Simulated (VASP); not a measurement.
A run of VASP 6.6.1:

File INCAR:

```
ALGO = Normal
EDIFF = 1E-6
ENCUT = 520
GGA = PE
ISIF = 2
ISMEAR = -1
LASPH = True
LCHARG = False
LREAL = False
LWAVE = False
NBANDS = 19
NELM = 100
PREC = Accurate
SIGMA = 0.02
```

KPOINTS

```
k-points
0
Gamma
  8 8 8
```

File POSCAR:

```
ZrS2
1.0
    0.0000000000      3.1283643860      3.1283643860
    3.1283643860      0.0000000000      3.1283643860
    3.1283643860      3.1283643860      0.0000000000
Zr S
1 2
Direct
    0.0000000000      0.0000000000      0.0000000000
    0.2500000000      0.2500000000      0.2500000000
    0.7500000000      0.7500000000      0.7500000000
```

Potentials or basis: VASP PAW PBE potentials, release 64 (Zr_sv, S).

The run is started by

```bash
$ cat potpaw_PBE.64/Zr_sv/POTCAR potpaw_PBE.64/S/POTCAR > POTCAR
$ mpirun -np 1 vasp_std > vasp.out
```

Hardware: 1 thread of Intel(R) Xeon(R) Platinum 8259CL CPU @ 2.50GHz (Skylake/Cascade Lake) (shared host).

**Question.** How long does it take, and how much memory?

**Answer.** Wall time 35 s on 1 thread of Intel(R) Xeon(R) Platinum 8259CL CPU @ 2.50GHz (Skylake/Cascade Lake) (shared host), peak memory 0.21 GiB. Counts: scf iterations 15, k points 29.
